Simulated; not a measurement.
# 4 guesses for Sn₂Bi₂O and where they end

Level of theory: DFT PBE, scalar-relativistic, plane waves, PAW. All cells share a 420 eV cutoff and Γ-centred k meshes spaced at most about 0.3 Å⁻¹ (about 0.25 or finer for metals, 2π included). No spin polarisation in the final relaxations.

Each guess was relaxed in cell and atoms at zero pressure, within the symmetry of its start. Temperature and zero-point effects are left out. Coordination counts Bi or Sn atoms around O (for each partner element, those within 1.25 times its shortest distance or 1.15 times the sum of covalent radii, where it is the nearest in units of that sum or under 1.3; the shortest distance is added where it exceeds 1.18 times the sum of covalent radii).

```
guess      made from  start group  V start (Å³/atom)  end group  V end (Å³/atom)  coordination at the end  gap on mesh (eV)  E over the lowest end (meV/atom)
    1  GdGe2Rh2 type       I4/mmm               24.0          ?                ?                        ?                 ?                                 ?
    2   La2Cu2I type        P-6m2               26.4      P-6m2             28.5           O 6 from 3.3 Å                 0                               401
    3   BaP2Pd2 type       P4/mmm               25.1     P4/mmm             27.1           O 8 from 3.2 Å                 0                               357
    4    random cell        P-3m1               27.4      P-3m1             25.8           O 6 from 2.7 Å                 0                                 0
```

Guess 1 as it starts:

```yaml
crystal:
  lattice:
    - [-2.28616, 2.28616, 5.75069]
    - [2.28616, -2.28616, 5.75069]
    - [2.28616, 2.28616, -5.75069]
  atoms:
    - { symbol: Sn, position: [0.75000, 0.25000, 0.50000] }
    - { symbol: Sn, position: [0.25000, 0.75000, 0.50000] }
    - { symbol: Bi, position: [0.62270, 0.62270, 0.00000] }
    - { symbol: Bi, position: [0.37730, 0.37730, 0.00000] }
    - { symbol: O, position: [0.00000, 0.00000, 0.00000] }
```

Question: Predict the end of this guess and its energy over the lowest end.

Answer: It ends in space group I4/mmm (No. 139), with a = 4.018 Å, c = 16.824 Å, 27.2 Å³/atom and no gap. It lies 0.36 eV/atom over the lowest end, within the noise of guess 3 and below guess 2. Counting Bi or Sn atoms around O, this end has O 8 from 3.2 Å and the lowest (guess 4) has O 6 from 2.7 Å.

Space group I4/mmm (No. 139). a = 4.018 Å, b = 4.018 Å, c = 16.824 Å, α = 90.00°, β = 90.00°, γ = 90.00°
```json
{"atom": "Sn", "site": "4d", "symmetry": "-4m2", "x": "0.0000", "y": "0.5000", "z": "0.2500"}
{"atom": "Bi", "site": "4e", "symmetry": "4mm", "x": "0.5000", "y": "0.5000", "z": "0.0870"}
{"atom": "O", "site": "2a", "symmetry": "4/mmm", "x": "0.0000", "y": "0.0000", "z": "0.0000"}
```

Formation energies are uncorrected and refer to the elements' standard structures at the same level (O₂ as a molecule). The references include grey tin.

Question: Is the lowest end bound against the elements?

Answer: Too close to call: its formation energy is −0.01 eV/atom. The formation energy is too near zero to say whether this cell lies below the elements.

The k mesh leaves some 4 meV/atom of noise in the energy of each metallic cell. Spin–orbit coupling, which can matter for Bi, is left out. O stands nearly free of neighbours here, and without spin polarisation the energy of such atoms comes out too high. Cells relaxed within their symmetry can be saddle points. A lower structure may well exist outside this small set. Some structure types and database cells were kept out of the candidates from the start, so a known form may be missing.

Run times: 4 of the runs behind this (PBE cell relaxation; inputs of 5 atoms) took 98 s to 5.9 min of wall time each, on one thread of Intel Xeon at 2.7 GHz. Launch command: `dft run input.yaml --threads 1 --pin off --max-ram 2560MiB --backend cpu --events-out ev --progress --plain --runs-dir out`. The hosts were shared, and the program was a development build.
